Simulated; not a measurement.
Equation of state of carbon, fcc

Level of theory: DFT, PBE, plane waves (420 eV) with PAW, scalar-relativistic.

The cell is scaled uniformly from the relaxed one, with fractional coordinates and shape fixed. Energies are extrapolated to zero smearing, pressures are those at the given smearing. Magnetic state: spin not included.

| V (Å³/atom) | E − E₀ (meV/atom) | P (GPa) |
| --- | --- | --- |
| 6.443 | 60.3 | 24.27 |
| 6.736 | 24.9 | 14.65 |
| 7.029 | 5.6 | 6.60 |
| 7.322 | -0.1 | -0.12 |
| 7.615 | 5.6 | -5.68 |
| 7.908 | 20.5 | -10.24 |
| 8.201 | 43.0 | -13.93 |

Problem. Fit a third-order Birch-Murnaghan equation.

Solution. V₀ = 7.31 Å³/atom, B₀ = 153 GPa, B₀′ = 3.6.

Time and hardware: 7 timed runs behind this (PBE equation of state) took 1.3 to 2.2 s of wall time each (median 1.6 s), on one thread (processor not recorded). The program was a development build.
